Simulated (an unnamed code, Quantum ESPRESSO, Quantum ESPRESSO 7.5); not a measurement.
**Ballistic transmission: C6 chain between two Li chains**

Aim: the zero-bias transmission with pwcond for this junction: C6 chain between two Li chains.

Main program and level: Quantum ESPRESSO 7.5; plane-wave DFT, PBE, GBRV ultrasoft pseudopotentials (cross-check by the unnamed code with PAW datasets).

### Step 1. Starting point

The cell holds 16 atoms: 10 Li and 6 C. Its edges and angles: a = 7.500 Å, b = 7.500 Å, c = 36.867 Å, α = 90.0°, β = 90.0°, γ = 90.0°. Regions: left lead, 5 atoms (5 Li); channel, 6 atoms (6 C); right lead, 5 atoms (5 Li). Vacuum lies along a and b. The structure is stacked along c, and the current runs across the ab planes.

### Step 2. Self-consistent run

One periodic cell holds a stretch of lead, the junction and more lead; the atoms stay as built.

scf.in reads:

```
&control
  prefix = 'scf'
  outdir = './out'
  pseudo_dir = './pseudo'
  calculation = 'scf'
  tprnfor = .true.
/
&system
  ibrav = 0
  nat = 16
  ntyp = 2
  ecutwfc = 34
  ecutrho = 170
  occupations = 'smearing'
  smearing = 'mv'
  degauss = 0.01
/
&electrons
  conv_thr = 1e-07
  mixing_beta = 0.25
  electron_maxstep = 120
  mixing_mode = 'local-TF'
/
ATOMIC_SPECIES
  Li  6.9400  li_pbe_v1.4.uspp.F.UPF
  C   12.0110  c_pbe_v1.2.uspp.F.UPF
CELL_PARAMETERS angstrom
  7.50000000000000 0.00000000000000 0.00000000000000
  0.00000000000000 7.50000000000000 0.00000000000000
  0.00000000000000 0.00000000000000 36.86740000000000
ATOMIC_POSITIONS crystal
  Li  0.500000000000 0.500000000000 0.000000000000
  Li  0.500000000000 0.500000000000 0.080016491535
  Li  0.500000000000 0.500000000000 0.160032983069
  Li  0.500000000000 0.500000000000 0.240049474604
  Li  0.500000000000 0.500000000000 0.320065966138
  C   0.500000000000 0.500000000000 0.373601067610
  C   0.500000000000 0.500000000000 0.406963875945
  C   0.500000000000 0.500000000000 0.443310350065
  C   0.500000000000 0.500000000000 0.476673158400
  C   0.500000000000 0.500000000000 0.513019632521
  C   0.500000000000 0.500000000000 0.546382440856
  Li  0.500000000000 0.500000000000 0.599917542327
  Li  0.500000000000 0.500000000000 0.679934033862
  Li  0.500000000000 0.500000000000 0.759950525396
  Li  0.500000000000 0.500000000000 0.839967016931
  Li  0.500000000000 0.500000000000 0.919983508465
K_POINTS automatic
  1 1 3 0 0 0
```

Run with:

```
> OMP_NUM_THREADS=1 mpirun -n 2 pw.x -nk 1 -in scf.in > scf.out
```

The log of the run:

```text
Program PWSCF v.7.5 starts
[citation notice left out]

     Parallel version (MPI & OpenMP), running on       2 processor cores
     Number of MPI processes:                 2
     Threads/MPI process:                     1

     MPI processes distributed on     1 nodes
[...]
Current dimensions of program PWSCF are:
     Max number of different atomic species (ntypx) = 10
     Max number of k-points (npk) =  40000
     Max angular momentum in pseudopotentials (lmaxx) =  4
     Message from routine setup:
     using ibrav=0 with symmetry is DISCOURAGED, use correct ibrav instead

     R & G space division:  proc/nbgrp/npool/nimage =       2
     Subspace diagonalization in iterative solution of the eigenvalue problem:
     a serial algorithm will be used

     Parallelization info
     --------------------
     sticks:   dense  smooth     PW     G-vecs:    dense   smooth      PW
     Min        1354    1088    276               261916   187442   23790
     Max        1355    1089    277               261937   187457   23803
     Sum        2709    2177    553               523853   374899   47593

     Using Slab Decomposition

     bravais-lattice index     =            0
     lattice parameter (alat)  =      14.1729  a.u.
     unit-cell volume          =   13994.6370 (a.u.)^3
     number of atoms/cell      =           16
     number of atomic types    =            2
     number of electrons       =        54.00
     number of Kohn-Sham states=           32
     kinetic-energy cutoff     =      34.0000  Ry
     charge density cutoff     =     170.0000  Ry
     scf convergence threshold =      1.0E-07
     mixing beta               =       0.2500
     number of iterations used =            8  local-TF  mixing
     Exchange-correlation= SLA  PW   PBE  PBE
                           (   1   4   3   4   0   0   0)

     celldm(1)=  14.172946  celldm(2)=   0.000000  celldm(3)=   0.000000
     celldm(4)=   0.000000  celldm(5)=   0.000000  celldm(6)=   0.000000

     crystal axes: (cart. coord. in units of alat)
               a(1) = (   1.000000   0.000000   0.000000 )
               a(2) = (   0.000000   1.000000   0.000000 )
               a(3) = (   0.000000   0.000000   4.915653 )

     reciprocal axes: (cart. coord. in units 2 pi/alat)
               b(1) = (  1.000000  0.000000  0.000000 )
               b(2) = (  0.000000  1.000000  0.000000 )
               b(3) = (  0.000000  0.000000  0.203432 )

     PseudoPot. # 1 for Li read from file:
     ./pseudo/li_pbe_v1.4.uspp.F.UPF
     Pseudo is Ultrasoft, Zval =  3.0
     Generated by new atomic code, or converted to UPF format
     Using radial grid of  751 points,  5 beta functions with:
                l(1) =   0
                l(2) =   0
                l(3) =   0
                l(4) =   1
                l(5) =   1
     Q(r) pseudized with 10 coefficients,  rinner =    1.150   1.150   1.150

     PseudoPot. # 2 for C  read from file:
     ./pseudo/c_pbe_v1.2.uspp.F.UPF
     Pseudo is Ultrasoft + core correction, Zval =  4.0
     Generated by new atomic code, or converted to UPF format
     Using radial grid of  721 points,  4 beta functions with:
                l(1) =   0
                l(2) =   0
                l(3) =   1
                l(4) =   1
     Q(r) pseudized with  8 coefficients,  rinner =    1.100   1.100   1.100

     atomic species   valence    mass     pseudopotential
     Li                3.00     6.94000     Li( 1.00)
     C                 4.00    12.01100     C ( 1.00)

      8 Sym. Ops. (no inversion) found

   Cartesian axes

     site n.     atom                  positions (alat units)
         1        Li     tau(   1) = (   0.5000000   0.5000000   0.0000000  )
         2        Li     tau(   2) = (   0.5000000   0.5000000   0.3933333  )
         3        Li     tau(   3) = (   0.5000000   0.5000000   0.7866667  )
         4        Li     tau(   4) = (   0.5000000   0.5000000   1.1800000  )
         5        Li     tau(   5) = (   0.5000000   0.5000000   1.5733333  )
         6        C      tau(   6) = (   0.5000000   0.5000000   1.8364933  )
         7        C      tau(   7) = (   0.5000000   0.5000000   2.0004933  )
         8        C      tau(   8) = (   0.5000000   0.5000000   2.1791600  )
         9        C      tau(   9) = (   0.5000000   0.5000000   2.3431600  )
        10        C      tau(  10) = (   0.5000000   0.5000000   2.5218267  )
        11        C      tau(  11) = (   0.5000000   0.5000000   2.6858267  )
        12        Li     tau(  12) = (   0.5000000   0.5000000   2.9489867  )
        13        Li     tau(  13) = (   0.5000000   0.5000000   3.3423200  )
        14        Li     tau(  14) = (   0.5000000   0.5000000   3.7356533  )
        15        Li     tau(  15) = (   0.5000000   0.5000000   4.1289867  )
        16        Li     tau(  16) = (   0.5000000   0.5000000   4.5223200  )

     number of k points=     2  Marzari-Vanderbilt smearing, width (Ry)=  0.0100
                       cart. coord. in units 2pi/alat
        k(    1) = (   0.0000000   0.0000000   0.0000000), wk =   0.6666667
        k(    2) = (   0.0000000   0.0000000   0.0678106), wk =   1.3333333

     Dense  grid:   523853 G-vectors     FFT dimensions: (  60,  60, 300)

     Smooth grid:   374899 G-vectors     FFT dimensions: (  54,  54, 270)

     Estimated max dynamical RAM per process >     559.68 MB

     Estimated total dynamical RAM >       1.09 GB

     Initial potential from superposition of free atoms

     starting charge      49.4923, renormalised to      54.0000

     negative rho (up, down):  1.375E-05 0.000E+00
     Starting wfcs are   74 randomized atomic wfcs

     total cpu time spent up to now is        6.3 secs

     per-process dynamical memory:   186.8 Mb

     Self-consistent Calculation

     iteration #  1     ecut=    34.00 Ry     beta= 0.25
     Davidson diagonalization with overlap
     ethr =  1.00E-02,  avg # of iterations = 15.0

     negative rho (up, down):  1.733E-01 0.000E+00

     total cpu time spent up to now is       20.6 secs

     total energy              =    -238.09813188 Ry
     estimated scf accuracy    <     664.59599410 Ry

     iteration #  2     ecut=    34.00 Ry     beta= 0.25
[...]
negative rho (up, down):  1.605E+01 0.000E+00

[...]
total energy              =     -86.14817524 Ry
     estimated scf accuracy    <     641.48371828 Ry

     iteration #  3     ecut=    34.00 Ry     beta= 0.25
[...]
c_bands:  3 eigenvalues not converged
[...]
c_bands:  1 eigenvalues not converged
[...]
Minimization algorithm failed to find Fermi energy: reverting to bisection
     Possible cause: smearing is larger than the electronic band-gap.

     negative rho (up, down):  4.526E-01 0.000E+00

[...]
total energy              =    -240.48731373 Ry
     estimated scf accuracy    <     303.53887788 Ry

     iteration #  6     ecut=    34.00 Ry     beta= 0.25
[...]
negative rho (up, down):  8.031E-01 0.000E+00

[...]
total energy              =    -247.79792730 Ry
     estimated scf accuracy    <     588.76592950 Ry

     iteration #  7     ecut=    34.00 Ry     beta= 0.25
[...]
negative rho (up, down):  8.896E-01 0.000E+00

[...]
total energy              =    -243.42444691 Ry
     estimated scf accuracy    <     580.98475152 Ry

     iteration #  8     ecut=    34.00 Ry     beta= 0.25
[...]
negative rho (up, down):  8.390E-01 0.000E+00

[...]
total energy              =    -249.68745545 Ry
     estimated scf accuracy    <     562.06524539 Ry

     iteration #  9     ecut=    34.00 Ry     beta= 0.25
[...]
negative rho (up, down):  8.285E-01 0.000E+00

[...]
total energy              =    -250.19371156 Ry
     estimated scf accuracy    <     586.85387689 Ry

     iteration # 10     ecut=    34.00 Ry     beta= 0.25
[...]
negative rho (up, down):  6.420E-01 0.000E+00

[...]
total energy              =    -236.75924290 Ry
     estimated scf accuracy    <     589.48763254 Ry

     iteration # 11     ecut=    34.00 Ry     beta= 0.25
[...]
negative rho (up, down):  1.389E+00 0.000E+00

[...]
total energy              =    -204.11763935 Ry
     estimated scf accuracy    <     543.96001280 Ry

     iteration # 12     ecut=    34.00 Ry     beta= 0.25
[...]
negative rho (up, down):  1.383E+00 0.000E+00

[...]
total energy              =    -215.49422798 Ry
     estimated scf accuracy    <     170.98752472 Ry

[... 64 further iterations ...]
     iteration # 77     ecut=    34.00 Ry     beta= 0.25
[...]
negative rho (up, down):  2.771E-04 0.000E+00

[...]
total energy              =    -212.44899328 Ry
     estimated scf accuracy    <       0.00005419 Ry

     iteration # 78     ecut=    34.00 Ry     beta= 0.25
[...]
negative rho (up, down):  6.934E-04 0.000E+00

[...]
total energy              =    -212.44899958 Ry
     estimated scf accuracy    <       0.00001258 Ry

     iteration # 79     ecut=    34.00 Ry     beta= 0.25
[...]
negative rho (up, down):  7.138E-04 0.000E+00

[...]
total energy              =    -212.44900349 Ry
     estimated scf accuracy    <       0.00000767 Ry

     iteration # 80     ecut=    34.00 Ry     beta= 0.25
[...]
negative rho (up, down):  7.380E-04 0.000E+00

[...]
total energy              =    -212.44900440 Ry
     estimated scf accuracy    <       0.00000708 Ry

     iteration # 81     ecut=    34.00 Ry     beta= 0.25
[...]
negative rho (up, down):  3.836E-04 0.000E+00

[...]
total energy              =    -212.44900109 Ry
     estimated scf accuracy    <       0.00000384 Ry

     iteration # 82     ecut=    34.00 Ry     beta= 0.25
[...]
negative rho (up, down):  3.638E-04 0.000E+00

[...]
total energy              =    -212.44900167 Ry
     estimated scf accuracy    <       0.00000096 Ry

     iteration # 83     ecut=    34.00 Ry     beta= 0.25
[...]
negative rho (up, down):  3.106E-04 0.000E+00

[...]
total energy              =    -212.44900185 Ry
     estimated scf accuracy    <       0.00000069 Ry

     iteration # 84     ecut=    34.00 Ry     beta= 0.25
[...]
negative rho (up, down):  1.451E-04 0.000E+00

[...]
total energy              =    -212.44900207 Ry
     estimated scf accuracy    <       0.00000043 Ry

     iteration # 85     ecut=    34.00 Ry     beta= 0.25
[...]
negative rho (up, down):  1.374E-04 0.000E+00

[...]
total energy              =    -212.44900214 Ry
     estimated scf accuracy    <       0.00000013 Ry

     iteration # 86     ecut=    34.00 Ry     beta= 0.25
[...]
negative rho (up, down):  1.836E-04 0.000E+00

[...]
End of self-consistent calculation

          k = 0.0000 0.0000 0.0000 ( 46865 PWs)   bands (ev):

   -51.3084 -51.3079 -51.2590 -51.2547 -51.1962 -51.1954 -51.1946 -51.1945
   -49.7947 -49.7939 -17.8681 -16.6567 -15.4596 -13.3555 -11.7728  -6.8237
    -6.8237  -5.5563  -5.5247  -5.2278  -5.2278  -4.0029  -3.8783  -3.6914
    -3.4461  -3.3543  -3.3543  -3.1868  -2.8155  -2.4449  -2.1213  -1.9153

          k = 0.0000 0.0000 0.0678 ( 46869 PWs)   bands (ev):

   -51.3084 -51.3079 -51.2590 -51.2548 -51.1962 -51.1954 -51.1946 -51.1945
   -49.7947 -49.7939 -17.8681 -16.6567 -15.4596 -13.3555 -11.7729  -6.8237
    -6.8237  -5.5563  -5.5247  -5.2278  -5.2278  -4.0029  -3.8783  -3.6914
    -3.4461  -3.3543  -3.3543  -3.1868  -2.8154  -2.4449  -2.1212  -1.9153

     the Fermi energy is    -3.2590 ev

!    total energy              =    -212.44900212 Ry
     estimated scf accuracy    <       0.00000008 Ry
     smearing contrib. (-TS)   =       0.00121292 Ry
     internal energy E=F+TS    =    -212.45021504 Ry

     The total energy is F=E-TS. E is the sum of the following terms:
     one-electron contribution =    -424.03464904 Ry
     hartree contribution      =     199.31699414 Ry
     xc contribution           =     -54.03030687 Ry
     ewald contribution        =      66.29774673 Ry

     convergence has been achieved in  86 iterations

     negative rho (up, down):  1.836E-04 0.000E+00

     Forces acting on atoms (cartesian axes, Ry/au):

     atom    1 type  1   force =     0.00000000    0.00000000    0.00238986
     atom    2 type  1   force =     0.00000000    0.00000000   -0.00283092
     atom    3 type  1   force =     0.00000000    0.00000000    0.00447190
     atom    4 type  1   force =     0.00000000    0.00000000   -0.01020788
     atom    5 type  1   force =     0.00000000    0.00000000    0.02622622
     atom    6 type  2   force =     0.00000000    0.00000000   -0.09540101
     atom    7 type  2   force =     0.00000000    0.00000000    0.07968306
     atom    8 type  2   force =     0.00000000    0.00000000   -0.04802316
     atom    9 type  2   force =     0.00000000    0.00000000    0.04798606
     atom   10 type  2   force =     0.00000000    0.00000000   -0.07967235
     atom   11 type  2   force =     0.00000000    0.00000000    0.09542911
     atom   12 type  1   force =     0.00000000    0.00000000   -0.02623792
     atom   13 type  1   force =     0.00000000    0.00000000    0.01020571
     atom   14 type  1   force =     0.00000000    0.00000000   -0.00447230
     atom   15 type  1   force =     0.00000000    0.00000000    0.00284092
     atom   16 type  1   force =     0.00000000    0.00000000   -0.00238730

     Total force =     0.192785     Total SCF correction =     0.000257

[...]
=------------------------------------------------------------------------------=
   JOB DONE.
=------------------------------------------------------------------------------=
```

Elapsed: 16 min, on 2 MPI ranks of Arm Neoverse N1, shared host; peak memory 1.1 GiB.

This step gave:

- free energy: -2890.5159 eV
- Fermi energy: -3.259 eV

The program's own clock; routines nest. Time by routine:

| routine | wall time (s) | calls |
| --- | --- | --- |
| PWSCF | 966 | 1 |
| electrons | 956.9 | 1 |
| c_bands | 493.5 | 86 |
| cegterg | 483.3 | 174 |
| h_psi | 382.8 | 924 |
| fftw | 338.4 | 37294 |
| vloc_psi | 311.9 | 924 |
| mix_rho | 243.9 | 86 |
| ffts | 149.4 | 10628 |
| sum_band | 131.5 | 86 |
| newd | 57.35 | 87 |
| calbec | 46.96 | 1104 |
| h_psi:calbec | 35.2 | 924 |
| add_vuspsi | 34.95 | 924 |

The run needed 86 iterations to bring the estimated error under 1e-07 Ry; the largest force on any atom, held or free, is 2.45 eV/Å.

(Part 1 of 4 ends here.)

[Logs are printed without paths, hosts, clocks, repeated set-up lines and the standing remarks that a program may print on its own settings, such as how far it seeks lower states.]

[Hosts, paths, dates, database ids (printed as entryN), source tags and the programs' standing remarks are cut or masked in the printed files.]

[Maps of the electrostatic potential energy from the unnamed code leave out the sawtooth potential of an applied field or a dipole correction, so their vacuum need not be flat; planar profiles and work functions include it.]
